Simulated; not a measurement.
## Zr3AlN and its competing phases

The calculation used an electronic-structure code, DFT PBE, scalar-relativistic, plane waves, PAW. Settings: cutoff 420 eV, Γ-centred meshes spaced at most about 0.3 Å⁻¹, and about 0.25 Å⁻¹ or finer for metals (2π included), Gaussian smearing. No spin polarisation.

Formation energies are uncorrected and refer to the elements' standard structures at the same level (N₂ as a molecule).

Temperature and zero-point effects are left out.

The competitors are the elements and 13 reference phases of this chemical system (from databases or known types, among them AlN, Zr2Al, Zr2Al3, Zr2N, Zr3Al, Zr3AlN, Zr3N2, Zr3N4), relaxed at the same level; other known phases may be missing.

The candidate was reached from: random cell.

```
CELL_PARAMETERS angstrom
4.46324 0.00000 0.00000
0.00000 4.46324 0.00000
0.00000 0.00000 4.46324
ATOMIC_POSITIONS crystal
Zr 0.00000 0.50000 0.00000
Zr 0.00000 0.00000 0.50000
Zr 0.50000 0.00000 0.00000
Al 0.50000 0.50000 0.50000
N 0.00000 0.00000 0.00000
```

Question: Is it stable, and against what?

Answer: Not the lowest form: another structure of the same formula lies lower. Its formation energy is -0.877 eV/atom. The lowest competing phase at this composition is this:

| phase | space group | source | share of atoms | ΔE_f (eV/atom) |
| --- | --- | --- | --- | --- |
| Zr3AlN | Cmcm (No. 63) | Materials Project | 1.0000 | -0.989 |

The candidate lies 112 meV/atom above this phase. The candidate matches no cell in the subsets of the Crystallography Open Database and the Materials Project at hand. It is metastable at best. Whether it is a true minimum wasn't tested by phonons. It has the antiperovskite type.
